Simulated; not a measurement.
The calculation used DFT PBE, scalar-relativistic, plane waves, PAW. All cells share a 420 eV cutoff and Γ-centred k meshes spaced about 0.3 Å⁻¹ or finer (0.25 for metals, 2π included). No spin polarisation in the final relaxations.

All energies are static (0 K, no zero-point motion). All come from trial cells, and lower structures may exist.

Question: Order these relaxed structures of InGaO by energy, lowest first, with the energy over the lowest of them.
A. Space group P-3m1 (No. 164), trigonal, a = 3.143 Å, c = 14.448 Å. In has 6 In at 3.14 Å and 3 In at 3.47 Å; Ga has 3 O at 1.96 Å and 1 Ga at 2.52 Å; O has 3 Ga at 1.96 Å.
B. Space group R3m (No. 160), trigonal, a = 3.151 Å, c = 20.225 Å. In has 6 In at 3.15 Å, 3 Ga at 3.22 Å, 1 O at 3.44 Å and 3 O at 3.77 Å; Ga is surrounded by 3 O at 1.98 Å, 6 Ga at 3.15 Å and 3 In at 3.22 Å; O is surrounded by 3 Ga at 1.98 Å, 6 O at 3.15 Å, 1 In at 3.44 Å, 3 Ga at 3.72 Å and 3 In at 3.77 Å.
C. Space group P3m1 (No. 156), trigonal, a = 3.132 Å, c = 7.017 Å. In has 6 In at 3.13 Å and 3 Ga at 3.19 Å; Ga is surrounded by 3 O at 1.96 Å, 6 Ga at 3.13 Å and 3 In at 3.19 Å; O has 3 Ga at 1.96 Å.

Answer: A (0 meV/atom), C (129 meV/atom), B (141 meV/atom). Forms: A P-3m1; C P3m1; B R3m. Counting O atoms around Ga and In (those within 1.25 times the shortest such distance or 1.15 times the sum of covalent radii; a plus sign parts nearer from farther groups; the shortest distance is added where it is long for a bond): A has In 3 from 4.2 Å, Ga 3; C has In 6 from 3.9 Å, Ga 3; B has In 1+3 from 3.4 Å, Ga 3.

The k mesh leaves some 4 meV/atom of noise in the energy of each metallic cell. Weakly bound directions are ill-defined at this level, which has no dispersion term (P-3m1, P3m1, R3m), and this can change margins and order among such cells. The zero gap of P3m1 may come from the functional, which often closes small gaps, or the cell may be a true semimetal. A magnetic state wasn't ruled out in cells without spin, among them P3m1. The P-3m1 cell has imaginary phonons, to 29i cm⁻¹ on its k mesh, which in a cell without a gap can be an artefact. Without a clear test, and held by symmetry: P3m1 and R3m. Some structure types and database cells were kept out of the candidates from the start, so a known form may be missing.

Time and hardware: 6 of the runs behind this (PBE cell relaxation; inputs of 3 to 6 atoms) needed 50 s to 7 min of wall time each (median 3.5 min), on one thread of Intel Xeon at 2.5 GHz (Skylake/Cascade Lake). Launch command: `dft run input.yaml --threads 1 --pin off --max-ram 2560MiB --backend cpu --events-out ev --progress --plain --runs-dir out`. The hosts were shared, so the times are rough. The program was a development build.
